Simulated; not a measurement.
Input

```yaml
crystal:
  lattice:
    - [2.646642024, 0.0, 0.0]
    - [0.0, 2.646642024, 0.0]
    - [0.0, 0.0, 2.646642024]
  atoms:
    - { symbol: Ge, position: [0.0, 0.0, 0.0] }
hamiltonian:
  xc: lda
  pseudopotentials:
    kind: paw_fr
    paw:
      Ge: "pseudopotentials/Ge.paw"
basis:
  ecutwfc: 420
  fft_grid_basis: typed
kpoints:
  mp_grid: { grid: [12, 12, 12], shift: [0, 0, 0] }
magnetization:
  noncollinear: true
  spin_orbit: true
scf:
  occupations: { method: fermi_dirac, width: 0.1 }
```

Output

```
Warning: the record states the generating functional pbe (its physics header spells it `PBE`), which answers neither for hamiltonian.xc's functional nor for the lda family's — results may be inconsistent (PPs are generated against a specific XC)
Engine: dft, aarch64-unknown-linux-gnu
Pseudopotentials: kind: paw_fr
Pseudopotential: Ge, paw_fr, valence charge 14, recommended cutoff 420 eV (normal) 
Functional definition: SPW92
  exchange = slater_x
  correlation = pw_c
non-collinear run that drives no moment, with spin-orbit: no starting moment large enough to seed its density (crystal.atoms[].spin), no starting occupations that ask for one, no magnetisation constraint and no magnetic field, so the semilocal B_xc is pinned to zero
Crystal: 1 atoms, lattice volume = 18.539 Å³
Basis set: ecut = 420 eV, 365 PW (Γ)
Bands: 22, of which v1, the nominal top of the filled ones, is band 14 counted from 1 (13 counted from 0)
Symmetry: 48 space group operations + 48 with time reversal
Magnetic group: BNS 221.93 (UNI 1595), of the structure as read, at distance tolerance 2.6e-5 Å
k-points: 84 of 1728
Projection manifold: j_resolved (fully-relativistic pseudo-atomic orbitals)
Non-local potential: Ge, projectors of the file, l = 0: 2, l = 1: 4, l = 2: 6, l = 3: 2
PAW form: soft (Blöchl's): semilocal exchange-correlation on the pseudo side does not see the compensation charge
PAW frozen core: Ge, regenerated for the run's functional, and the local potential with it (the file was generated under x = pbe(κ = 0.804, μ = 0.2195149727645171), c = pbe(β = 0.06672455060314922))
PAW one-centre angular grid: Ge, 590 points (default); XC on 64 Gauss nodes
Initial density: superposition of atomic densities (chi_scale 0.1, normalization cell)
Initial wavefunctions: pseudopotential atomic-orbital guess
Functional: x = slater, c = lda
SCF iter   1: F=—  HF=-4215.606330 eV  |F-HF|=—  |Δ(HF+E_count)|=         —  Δρ=1.75e-2  dr2=3.35e-2  dr2_m=0.00e0 (ungated)  ethr=3.10e-3  |M|=0.00e0 ∫|m|=0.00e0 μB  |m|>n=0.0e0 m-floor=0.0e0 τ_xc=0.0e0  β_m=0.30  ⟨swp⟩=6.9  Hψ=5874  notcnv=0  defer=32
SCF iter   2: F=—  HF=-4215.605016 eV  |F-HF|=—  |Δ(HF+E_count)|=   1.31e-3  Δρ=1.37e-2  dr2=2.09e-2  dr2_m=0.00e0 (ungated)  ethr=2.39e-4  |M|=0.00e0 ∫|m|=0.00e0 μB  |m|>n=0.0e0 m-floor=0.0e0 τ_xc=0.0e0  β_m=0.65  ⟨swp⟩=1.0  Hψ=1262  notcnv=0  defer=108
SCF iter   3: F=—  HF=-4215.605982 eV  |F-HF|=—  |Δ(HF+E_count)|=   9.66e-4  Δρ=2.69e-3  dr2=7.98e-4  dr2_m=0.00e0 (ungated)  ethr=1.50e-4  |M|=0.00e0 ∫|m|=0.00e0 μB  |m|>n=0.0e0 m-floor=0.0e0 τ_xc=0.0e0  β_m=0.80  ⟨swp⟩=2.4  Hψ=1548  notcnv=0  defer=108
SCF iter   4: F=—  HF=-4215.606010 eV  |F-HF|=—  |Δ(HF+E_count)|=   2.78e-5  Δρ=1.28e-3  dr2=2.08e-4  dr2_m=0.00e0 (ungated)  ethr=5.70e-6  |M|=0.00e0 ∫|m|=0.00e0 μB  |m|>n=0.0e0 m-floor=0.0e0 τ_xc=0.0e0  β_m=0.66  ⟨swp⟩=2.0  Hψ=1407  notcnv=0  defer=108
SCF iter   5: F=—  HF=-4215.605692 eV  |F-HF|=—  |Δ(HF+E_count)|=   3.17e-4  Δρ=1.61e-4  dr2=2.49e-6  dr2_m=0.00e0 (ungated)  ethr=1.48e-6  |M|=0.00e0 ∫|m|=0.00e0 μB  |m|>n=0.0e0 m-floor=0.0e0 τ_xc=0.0e0  β_m=0.78  ⟨swp⟩=2.0  Hψ=1404  notcnv=0  defer=108
SCF iter   6: F=—  HF=-4215.605694 eV  |F-HF|=—  |Δ(HF+E_count)|=   1.11e-6  Δρ=3.97e-5  dr2=1.74e-7  dr2_m=0.00e0 (ungated)  ethr=1.78e-8  |M|=0.00e0 ∫|m|=0.00e0 μB  |m|>n=0.0e0 m-floor=0.0e0 τ_xc=0.0e0  β_m=0.82  ⟨swp⟩=1.1  Hψ=826  notcnv=0  defer=108
SCF iter   7: F=-4215.605694 eV  HF=-4215.605694 eV  |F-HF|=4.81e-9  |Δ(HF+E_count)|=   6.79e-9  Δρ=7.28e-6  dr2=5.27e-9  dr2_m=0.00e0 (ungated)  ethr=7.14e-10  |M|=0.00e0 ∫|m|=0.00e0 μB  |m|>n=0.0e0 m-floor=0.0e0 τ_xc=0.0e0  ⟨swp⟩=2.0  Hψ=1846  notcnv=0
SCF 1 converged in 7 iterations: F = -4215.605694 eV  dr2 = 5.27e-9
SCF converged after 7 iterations
Magnetization: |M| = 0.0000 μB,  M = (+0.0000, +0.0000, +0.0000) μB
Absolute magnetization: 0.0000 μB (∫|m|)
  site 0: m = (+0.0000, +0.0000, +0.0000) μB, |m| = 0.0000 μB  (R = 1.09 Å)
Free energy (F): -4215.605694 eV
Harris-Foulkes:  -4215.605694 eV  (|F-HF|=4.81e-9)
Internal energy: -4215.586457 eV  (E = F + TS)
E sigma→0 (E₀):  -4215.596075 eV
Entropy (-TS):   -0.019237 eV (-19.237 meV/atom)
Fermi energy:    10.774853 eV
--- Per-component energies (eV) ---
  E_band       = -117.459682
  E_kinetic    = 112.063734
  E_local      = -2172.468237  (includes V_loc(G=0)·N_el)
  E_nonlocal   = 419.950121
  E_hartree    = 951.114519
  E_xc         = -75.721362
  E_vxc        = -65.733099  (∫ρ·V_xc dr)
  E_paw        = -1939.618594  (= ΣΔE_a)
  E_vpaw       = -313.496993  (= ΣTr[D̂ρ^β])
  E_aug_tail   = 0.000182  (compensation charges beyond the density's cutoff)
  E_ewald      = -1512.820997
  E_core_change = 1.914179  (= ΣΔE_core)
  E_smearing   = -0.019237  (= −TS)
  E_closure    = -0.000000  (closes the sum)
  Σ components = -4215.605694   (vs F -4215.605694, Δ=0.00e0)
```

Command:

```sh
dft run input.yaml --threads 2 --pin off --max-ram 5120MiB --backend cpu --events-out ev --progress --plain --runs-dir out
```

On 2 threads of Arm Neoverse V1 (shared host) this took about 2.1 s of wall time and 3.9 s of CPU time.
